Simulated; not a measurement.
The calculation used an electronic-structure code, DFT PBE, scalar-relativistic, plane waves, PAW. All cells share a 420 eV cutoff and Γ-centred k meshes spaced at most about 0.3 Å⁻¹ (about 0.25 or finer for metals, 2π included). No spin polarisation.

All energies are static (0 K, no zero-point motion).

Compare these two cells of LuTlAu4, each relaxed at this level.

A.

```xyz
6
Lattice="0.0000 3.9721 3.9721 3.9721 0.0000 3.9721 3.9721 3.9721 0.0000" Properties=species:S:1:pos:R:3 pbc="T T T"
Lu    0.0000    0.0000    0.0000
Tl    1.9860    1.9860    1.9860
Au    2.9772    2.9772    4.9670
Au    2.9772    4.9670    2.9772
Au    4.9670    2.9772    2.9772
Au    4.9670    4.9670    4.9670
```

B.

```xyz
6
Lattice="0.0000 5.0819 5.0819 5.0819 0.0000 5.0819 5.0819 5.0819 0.0000" Properties=species:S:1:pos:R:3 pbc="T T T"
Lu    2.5410    2.5410    2.5410
Tl    7.6229    7.6229    7.6229
Au    0.9935    4.0884    4.0884
Au    4.0884    0.9935    4.0884
Au    4.0884    4.0884    0.9935
Au    0.9935    0.9935    0.9935
```

Problem. Which is lower in energy, and by how much?

Solution. A is lower, by 0.52 eV/atom. A has space group F-43m (No. 216), 20.9 Å³/atom and no gap on its mesh; B has space group F-43m (No. 216), 43.7 Å³/atom and a gap of 0.33 eV. Counting all near atoms (those within 1.25 times the shortest distance at each site; a plus sign parts nearer from farther groups), A has Lu 16, Tl 16, Au 6+6 and B has Lu 4, Tl 12+6, Au 4. The denser one is the lower, and pressure would at first widen the difference. In A, Lu is surrounded by 12 Au at 3.29 Å and 4 Tl at 3.44 Å; Tl has 12 Au at 3.29 Å and 4 Lu at 3.44 Å; Au has 6 Au at 2.80–2.81 Å, 3 Lu at 3.29 Å and 3 Tl at 3.29 Å. In B, Lu is surrounded by 4 Au at 2.68 Å; Tl has 12 Au at 4.16 Å (long against the sum of covalent radii); Au has 1 Lu at 2.68 Å, 3 Au at 2.81 Å and 3 Tl at 4.16 Å. Both come from invented guesses.

Spin–orbit coupling, which can matter for Au and Tl, is left out. Kohn–Sham gaps at this level usually fall short of measured ones. The missing spin–orbit coupling can work the other way here. Cells relaxed within their symmetry can be saddle points.
